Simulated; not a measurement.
# Bi started on a Si site next to a Si vacancy in α-quartz SiO2, 71 atoms, charge −2

All numbers come from an electronic-structure code (PAW, plane waves, no spin–orbit coupling) at the single k point (¼, ¼, ¼) without its symmetry partners. The atoms were relaxed with PBEsol in a fixed cell; other functionals are single points on those atoms unless said otherwise. The valence top and gap of the host come from its small cell on a dense mesh, with the band extrema sought between the mesh points, lined up by the mean potential, PBEsol gap 5.72 eV, HSE06 gap 7.67 eV, r²SCAN gap 6.49 eV. The charge correction uses an assumed dielectric constant of 4.5.

Cell: a = 9.902 Å, b = 9.902 Å, c = 10.886 Å, α = 90.00°, β = 90.00°, γ = 120.00°.

Nearest atoms after relaxation, from the placed atom (for vacancies from the middle of the vacant sites): O at 2.10 Å, O at 2.27 Å, O at 2.32 Å, O at 2.33 Å, O at 2.34 Å, O at 2.86 Å, O at 3.07 Å, Si at 3.35 Å.

Chemical potentials μ are those of reference phases of the elements at zero temperature by the same functional (the usual solids, diamond for C, grey Sn, and the molecules H2, N2, O2, F2, Cl2, Br2 and S8).

```
functional  E(defect) − E(host) − Σ nμ + q·E_VBM (eV)  monopole (eV)  alignment (eV)  formation energy at E_F = VBM (eV)  moment (μB)             wall time, shared host
    PBEsol                                      22.16           1.86           -0.32                               23.70          1.0  23 s on NVIDIA GB200 (relaxation)
```

Q: Estimate the formation energy and moment that HSE06 gives on these atoms.

A: 27.35 eV at E_F = VBM (25.79 eV before the monopole term 1.86 eV and the alignment -0.30 eV), moment 1.0 μB. r²SCAN gives 25.40 eV.

HSE06 one-electron levels near the gap (the ten most localised at most), from the host's valence top, not corrected for the charge's images:

| level (eV) | spin | filling | atoms sharing it | element of the atom with most weight |
| --- | --- | --- | --- | --- |
| 0.26 | up | 1.00 | 4.2 | O |
| 0.27 | down | 1.00 | 3.7 | O |
| 0.87 | up | 1.00 | 4.0 | O |
| 1.08 | down | 1.00 | 5.4 | O |
| 1.18 | up | 1.00 | 5.1 | O |
| 1.27 | down | 1.00 | 4.2 | O |
| 1.31 | up | 1.00 | 4.0 | O |
| 1.40 | up | 1.00 | 3.1 | O |
| 1.43 | down | 1.00 | 3.1 | O |
| 4.89 | down | 0.00 | 2.2 | O |

r²SCAN one-electron levels near the gap (the ten most localised at most), from the host's valence top, not corrected for the charge's images:

```tsv
level (eV)	spin	filling	atoms sharing it	element of the atom with most weight
0.26	down	1.00	3.6	O
0.73	up	1.00	5.8	O
0.84	up	1.00	3.8	O
1.08	down	1.00	5.1	O
1.14	down	1.00	5.4	O
1.15	up	1.00	5.2	O
1.29	up	1.00	4.2	O
1.34	up	1.00	4.0	O
1.35	down	1.00	3.2	O
3.42	down	0.00	2.3	O
```

All elements are taken at their own reference at once; growth conditions shift these energies, within the limits that competing phases set.

One k point and a cell of this size can leave errors of several tenths of an eV in such numbers.
